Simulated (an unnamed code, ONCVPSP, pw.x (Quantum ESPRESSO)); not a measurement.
**arsenic (As): does the ONCV potential hold in the solid?**

As, optimised norm-conserving Vanderbilt (ONCV), made with ONCVPSP 4.0.1.1 (patched build) (PBE, scalar-relativistic). Core [Ar] 3d10, reference 4s2 4p3. Waves: 4s: rc 1.80 bohr, ncon 4, nbas 7, qcut 3.1 1/bohr, 2 projectors, debl 3.4 Ha; 4p: rc 2.10 bohr, ncon 4, nbas 8, qcut 3.2 1/bohr, 1 projector; d scattering state at 0.31 Ha: rc 1.80 bohr, ncon 3, nbas 8, qcut 6.4 1/bohr, local. Local part: the d channel. Core correction: none.

Crystal test: bcc As in pw.x 7.5, no spin, 14³ k-points, Fermi–Dirac smearing 0.01 Ry, cutoffs 90/360 Ry. The lattice is a test structure that the element need not adopt, and mesh and smearing are coarse.

pw.x input:

```
&control
  calculation='scf', prefix='x', pseudo_dir='./', outdir='./tmp', tstress=.true., disk_io='none'
/
&system
  ibrav=0, nat=1, ntyp=1, ecutwfc=90, ecutrho=360, nbnd=9,
  occupations='smearing', smearing='fd', degauss=0.01
/
&electrons
  conv_thr=1e-09, mixing_beta=0.4, electron_maxstep=70
/
ATOMIC_SPECIES
As 1.0 As.UPF
CELL_PARAMETERS angstrom
  -1.68393165 1.68393165 1.68393165
  1.68393165 -1.68393165 1.68393165
  1.68393165 1.68393165 -1.68393165
ATOMIC_POSITIONS crystal
As 0.0000 0.0000 0.0000
K_POINTS automatic
14 14 14 0 0 0
```

```bash
pw.x < As.scf.in > As.scf.out
```

Question: How does the run end?

Answer: It converges; the pressure is 0.34 GPa against -0.22 GPa from all-electron LAPW.  The log shows:

```
     number of electrons       =         5.00
     number of Kohn-Sham states=            9
     kinetic-energy cutoff     =      90.0000  Ry
     charge density cutoff     =     360.0000  Ry
     scf convergence threshold =      1.0E-09
     Exchange-correlation= PBE
     number of k points=   104  Fermi-Dirac smearing, width (Ry)=  0.0100
     iteration #  1     ecut=    90.00 Ry     beta= 0.40
     total energy              =     -12.61977075 Ry
     estimated scf accuracy    <       0.00122759 Ry
     iteration #  2     ecut=    90.00 Ry     beta= 0.40
     total energy              =     -12.61976712 Ry
     estimated scf accuracy    <       0.00038010 Ry
     iteration #  3     ecut=    90.00 Ry     beta= 0.40
     total energy              =     -12.61979215 Ry
     estimated scf accuracy    <       0.00000406 Ry
     iteration #  4     ecut=    90.00 Ry     beta= 0.40
     total energy              =     -12.61979346 Ry
     estimated scf accuracy    <       0.00000006 Ry
     iteration #  5     ecut=    90.00 Ry     beta= 0.40
     total energy              =     -12.61979351 Ry
     estimated scf accuracy    <       0.00000001 Ry
     iteration #  6     ecut=    90.00 Ry     beta= 0.40
     total energy              =     -12.61979356 Ry
     estimated scf accuracy    <       0.00000003 Ry
     iteration #  7     ecut=    90.00 Ry     beta= 0.40
     the Fermi energy is     8.8372 ev
!    total energy              =     -12.61979356 Ry
     estimated scf accuracy    <          9.8E-12 Ry
     smearing contrib. (-TS)   =      -0.00229208 Ry
     The total energy is F=E-TS. E is the sum of the following terms:
     one-electron contribution =       4.52395150 Ry
     hartree contribution      =       0.27308205 Ry
     xc contribution           =      -3.11912548 Ry
     ewald contribution        =     -14.29540955 Ry
     convergence has been achieved in   7 iterations
          total   stress  (Ry/bohr**3)                   (kbar)     P=        3.39
     Message from routine punch:
     Nothing written, as per user request (disk_io='none')
```

Cost: one of the runs behind this, made with ONCVPSP, took 1.8 s (wall time) on one thread of AMD EPYC 9R45. The command was `oncvpsp.x < As.dat > As.out`. The host was shared with other jobs, which can slow a run.
